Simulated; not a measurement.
Space group Cmc2_1 (No. 36). a = 10.147 Å, b = 5.740 Å, c = 5.442 Å, α = 90.00°, β = 90.00°, γ = 90.00°
| atom | site | symmetry | x | y | z |
| --- | --- | --- | --- | --- | --- |
| Be | 8b | 1 | 0.6339 | 0.7954 | 0.9134 |
| Be | 4a | m.. | 0.0000 | 0.8906 | 0.8282 |
| Se | 8b | 1 | 0.6596 | 0.8245 | 0.5072 |
| O | 4a | m.. | 0.0000 | 0.1466 | 0.9998 |

Equation of state of this Be3Se2O structure (not necessarily the ground state), with shape and atoms relaxed at each volume where symmetry leaves them free. Method: DFT PBE, scalar-relativistic, plane waves, PAW.

Settings: cutoff 420 eV, Γ-centred mesh 6×6×4 on the computed 12-atom cell, Gaussian smearing of 0.02 eV; no spin polarisation.

| V (Å³/atom) | E − E(largest V) (meV/atom) | P (GPa) | gap on mesh (eV) |
| --- | --- | --- | --- |
| 11.622 | 70.23 | 16.59 | 2.96 |
| 12.018 | 35.73 | 11.45 | 2.99 |
| 12.414 | 13.01 | 7.03 | 3.01 |
| 12.811 | 0.43 | 3.24 | 3.03 |
| 13.207 | -3.48 | 0.00 | 3.04 |
| 13.603 | 0.00 | -2.73 | 3.04 |

Question: Fit a third-order Birch–Murnaghan equation, E = E0 + (9V0B0/16)·[(x − 1)³B0' + (x − 1)²(6 − 4x)] with x = (V0/V)^(2/3), to E(V).

Answer: V0 = 13.21 Å³/atom, B0 = 100 GPa, B0' = 4.1.

The cell was found from a proposed guess, not taken from experiment.

Of two of the runs behind this (PBE cell relaxation; inputs of 12 atoms), the shorter took 33 s of wall time and the longer 3 min, on one thread of Arm Neoverse V2. Launch command: `dft run input.yaml --threads 1 --pin off --max-ram 2560MiB --backend cpu --events-out ev --progress --plain --runs-dir out`. The hosts were shared, so the times are rough. The program was a development build.
